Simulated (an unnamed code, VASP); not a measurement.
# PbS: VASP beside the unnamed code

The input INCAR:

```
SYSTEM = PbS
PREC = Accurate
ENCUT = 520
EDIFF = 1E-6
ISMEAR = 1
SIGMA = 0.05
LREAL = .False.
LASPH = .True.
NELM = 100
ALGO = Fast
ISIF = 2
LWAVE = .False.
LCHARG = .False.
LDIPOL = .True.
IDIPOL = 3
DIPOL = 0.5 0.5 0.329
GGA = PE
NBANDS = 28
```

Contents of KPOINTS:

```
regular mesh
0
Gamma
  4 4 1
  0 0 0
```

The input POSCAR:

```
PbS
1.0
    4.2169524695      0.0000000000      0.0000000000
    0.0000000000      4.2158818246      0.0000000000
    0.0000000000      0.0000000000     28.8670375036
Pb S
2 2
Direct
    0.0511198776      0.0000000000      0.3786676963
    0.5511198776      0.5000000000      0.2795224625
    0.5488801224      0.5000000000      0.3716141911
    0.0488801224      0.0000000000      0.2865759677
```

Input for the unnamed code:

```yaml
crystal:
  lattice:
    - [4.2169524695, 0.0, 0.0]
    - [0.0, 4.2158818246, 0.0]
    - [0.0, 0.0, 28.8670375036]
  atoms:
    - { symbol: Pb, position: [0.0511198776, 0.0, 0.3786676963] }
    - { symbol: S, position: [0.5488801224, 0.5, 0.3716141911] }
    - { symbol: Pb, position: [0.5511198776, 0.5, 0.2795224625] }
    - { symbol: S, position: [0.0488801224, 0.0, 0.2865759677] }
  periodic: [true, true, false]
kpoints:
  mp_grid: { grid: [4, 4, 1] }
hamiltonian:
  xc: pbe
scf:
  occupations: { method: cold, width: 0.05 }
  n_extra_bands: 5
output:
  forces: true
  stress: true
  eigenvalues: true
```

Alike in both runs: task single point; functional PBE; k mesh 4 × 4 × 1; no spin polarisation.

|  | VASP | unnamed code |
| --- | --- | --- |
| version | VASP 6.6.1 | unnamed code |
| potentials or method | VASP PAW PBE potentials, release 64 (Pb_d, S) | plane waves |
| plane-wave cutoff (eV) | 520 | 420 |
| occupations | methfessel-paxton of order 1, width 0.05 eV | cold, width 0.05 eV |
| valence electrons in the cell | 40 | 40 |

|  | VASP | unnamed code | unnamed code less VASP |
| --- | --- | --- | --- |
| gap on the k mesh at the Fermi level (eV) | 2.14 | 2.14 | -0.003 |
| rms of the force components (eV/Å) | 0.066 | 0.072 | +0.0057 |

Caveats: spin-orbit coupling is left out, which as a rule narrows the gap of such compounds by several tenths of an eV.

Time and hardware:

|  | VASP | unnamed code |
| --- | --- | --- |
| wall time | not given | 5.3 s |
| run on | 1 core | 4 threads |
| processor | Intel Xeon Platinum 8559C (Emerald Rapids) | Arm Neoverse N1 |
| launch command | `mpirun -np 1 vasp_std > vasp.out` | `dft run input.yaml --threads 4 --pin off --max-ram 4608MiB --backend cpu --events-out ev --progress --plain --runs-dir out` |

Each time is that of a single run on a host shared with other jobs, which can slow it. A run may also have computed things that aren't shown. The unnamed code was a development build. These times show the scale of the cost.
